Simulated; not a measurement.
ZrSnF6 — ¹¹⁹Sn Mössbauer parameters

Cell: a measured structure from the Crystallography Open Database (COD), its atoms then relaxed with PBE in this cell.

Space group P2/c (No. 13); a = 6.6119, b = 5.2503, c = 7.3928 Å, β = 120.40°.

| site | Wyckoff | site symmetry | x | y | z |
| --- | --- | --- | --- | --- | --- |
| Zr | 2e | 2 | 0.0000 | 0.5187 | 0.7500 |
| Sn | 2f | 2 | 0.5000 | 0.9783 | 0.2500 |
| F5 | 4g | 1 | 0.2364 | 0.8036 | 0.9144 |
| F9 | 4g | 1 | 0.1155 | 0.3126 | 0.0327 |
| F13 | 4g | 1 | 0.3019 | 0.3215 | 0.8104 |

One atom of each set is listed.

The numbers come from a DFT calculation (r2SCAN, plane waves and PAW, scalar-relativistic, 500 eV cutoff, Γ-centred 4×4×4 k-points, Fermi–Dirac smearing 0.02 eV).

Isomer shifts (against SnO₂) follow from the electron density at the nucleus, δ = α(ρ − ρ₀), with α = 0.093 mm s⁻¹ a₀³ and ρ₀ = 183072.84 a₀⁻³ from a line fitted to 8 measured compounds at this level of theory (rms miss 0.14 mm/s). ΔE_Q = ½eQV_zz(1 + η²/3)^½ with Q = -0.132 b for the 23.9 keV state.

**Question.** Where do the absorption lines lie?

**Answer.** Sn (2 atoms a cell): δ = 4.31, |ΔE_Q| = 0.77 mm/s, a doublet at 3.93 and 4.70 mm/s.

The largest force is 0.4 eV/Å, so the atoms aren't at the calculated equilibrium and relaxing them would move these values. Without spin–orbit coupling (the program notes it for Sn) the gradients can shift by some per cent, and by up to a factor of two, as the program warns. With these PAW files V_zz is typically within 2 to 3 % of all-electron values, but misses above 10 % occur on Sn. Shifts outside the range of the fitted compounds (-0.5 to 3.2 mm/s for Sn) are extrapolations.

Hardware: 1 thread of Arm Neoverse V2 (aarch64; 32 cores open to the job, memory cap 3.0 GiB, no GPU), a shared host with a load of 0.7 a core. Wall time 1.7 min, CPU time 1.7 min, peak memory 1.2 GiB.
